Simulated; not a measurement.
All numbers below come from DFT PBE, scalar-relativistic, plane waves, PAW. All cells share a 420 eV cutoff and Γ-centred k meshes spaced about 0.3 Å⁻¹ or finer (0.25 for metals, 2π included). No spin polarisation.

These are static total energies at zero pressure.

Two forms of Hf2ZrGe3 were relaxed alike.

A. Space group Cmcm (No. 63), orthorhombic, a = 11.366 Å, b = 10.126 Å, c = 3.888 Å. Zr is surrounded by 5 Ge at 2.71–2.78 Å, 2 Ge at 3.03 Å, 2 Zr at 3.48 Å, 4 Hf at 3.48 Å and 2 Hf at 3.79 Å; Hf has 5 Ge at 2.72–2.76 Å, 2 Ge at 3.01 Å, 4 Hf at 3.47–3.49 Å, 2 Zr at 3.48 Å, 3 Hf at 3.79–3.89 Å and 1 Zr at 3.79 Å; around Ge on a site of symmetry m lie 2 Ge at 2.66 Å, 3 Hf at 2.72–2.76 Å, 2 Zr at 2.78 Å, 1 Hf at 3.01 Å and 1 Zr at 3.03 Å; around Ge on a site of symmetry m2m lie 2 Ge at 2.66 Å, 1 Zr at 2.71 Å, 4 Hf at 2.76 Å and 2 Hf at 3.01 Å.

B. Space group Cmcm (No. 63), orthorhombic, a = 3.781 Å, b = 10.113 Å, c = 11.695 Å. Zr has 5 Ge at 2.72–2.77 Å, 2 Ge at 3.00 Å and 6 Hf at 3.48 Å; around Hf lie 5 Ge at 2.71–2.77 Å, 2 Ge at 3.01 Å, 3 Hf at 3.47–3.48 Å and 3 Zr at 3.48 Å; Ge on a site of symmetry m has 2 Ge at 2.64–2.66 Å, 3 Hf at 2.71–2.76 Å, 2 Zr at 2.77 Å and 2 Hf at 3.01 Å; Ge on a site of symmetry m2m has 2 Ge at 2.66 Å, 1 Zr at 2.72 Å, 4 Hf at 2.77 Å and 2 Zr at 3.00 Å.

Question: Which arrangement of the elements on these sites is preferred, and by what margin?

Answer: They are level within the accuracy (under 1 meV/atom apart). The two share one framework of sites and differ in which element sits where. A has space group Cmcm (No. 63), 18.6 Å³/atom and no gap on its mesh; B has space group Cmcm (No. 63), 18.6 Å³/atom and no gap. Counting Ge atoms around Hf and Zr (those within 1.25 times the shortest such distance or 1.15 times the sum of covalent radii; a plus sign parts nearer from farther groups), A has Hf 7, Zr 5+2 and B has Hf 7, Zr 7. Both come from trial cells of a structure search.

The k mesh leaves some 4 meV/atom of noise in the energy of each metallic cell. Spin–orbit coupling, which can matter for Hf, is left out. Trial moments fell under 0.15 μB along the way in Cmcm; another start might hold them. With atoms moved at random, A came back. B had no clear such test and can be a saddle point.

Wall time of the runs, where recorded: PBE single point (2 runs, 12 atoms), 37 to 98 s each on one thread; PBE cell relaxation (2 runs, 12 atoms), 4 to 7.9 min each on one thread; PBE phonon run, 19 min on 3 threads. They ran on Intel Xeon 6975P-C (Granite Rapids). Launch command of the longest: `dft run input.yaml --threads 3 --pin off --max-ram 7680MiB --backend cpu --events-out ev --progress --plain --runs-dir out`. Each time covers all that its run computed. The hosts were shared, and the program was a development build.
